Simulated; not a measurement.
**What DFT gives for CsCaF$_{3}$**

```yaml
crystal:
  lattice:
    - [4.40922, 0.00000, 0.00000]
    - [0.00000, 4.40922, 0.00000]
    - [0.00000, 0.00000, 4.40922]
  atoms:
    - { symbol: F, position: [0.00000, 0.50000, 0.50000] }
    - { symbol: F, position: [0.50000, 0.00000, 0.50000] }
    - { symbol: F, position: [0.50000, 0.50000, 0.00000] }
    - { symbol: Cs, position: [0.00000, 0.00000, 0.00000] }
    - { symbol: Ca, position: [0.50000, 0.50000, 0.50000] }
```

Single point with PBE, no spin polarisation. Cutoff 420 eV, PAW datasets, 6×6×6 Γ-centred k mesh, fermi-dirac filling (width 0.1 eV).

**Formation energy.** -3.42 eV an atom against the elements' usual phases (free molecules for gases, crystals otherwise, with no correction for O₂ or N₂), so it is bound against them; other compounds may still compete. Relaxing would lower it.
**Stress.** The pressure is 7.0 GPa (compression positive), so with the atoms held at these fractions the cell would first expand.
**Forces.** The forces vanish by the symmetry of the sites.
**Electronic structure.** The gap is 7.67 eV, direct at the points sampled. A semilocal functional usually gives too small a gap.

Origin: a known structure type with other elements, at an estimated volume, so it need not be a known compound.

Timing: the run behind this (5 atoms in its input) took 25 s on one thread (processor not recorded). The program was a development build.
